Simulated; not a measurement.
## Two states of CrSe2

```
Cr Se
1.0
     1.76125    3.05057    0.00000
     5.28375   -3.05057    0.00000
     0.00000    0.00000    5.08024
Cr Se
2 4
Direct
  0.00000 0.00000 0.00000
  0.50000 0.50000 0.00000
  0.00000 0.33330 0.71640
  0.50000 0.83330 0.71640
  0.00000 0.66670 0.28360
  0.50000 0.16670 0.28360
```

Method: PBE; PAW, plane waves to 420 eV, 5×3×4 Γ-centred mesh, fermi-dirac occupations (width 0.1 eV), atoms fixed.

State A: Cr1 up, Cr2 up (collinear spin). State B: Cr1 up, Cr2 down (collinear spin).

Question: Compare the two self-consistent states.

Answer: State A is lower by 13.1 meV an atom at zero smearing; in free energy at this smearing B lies +11.7 meV an atom from A.

```
state  free energy (meV/atom)  largest moment in a small sphere (μB)  net moment (μB/cell)  gap on mesh (eV)  pressure (GPa)  largest force (eV/Å)
    A                     0.0                                   2.40                  4.52             metal             4.5                  0.96
    B                    11.7                                   2.35                  0.00             metal             4.4                  0.75
```

Origin: a known structure type with other elements, at an estimated volume, so it need not be a known compound. Caveats: the k mesh is coarse if the cell is a metal.

Of two timed runs behind this (inputs of 6 atoms), the shorter needed 53 s of wall time and the longer 59 s, on one thread (processor not recorded). The program was a development build.
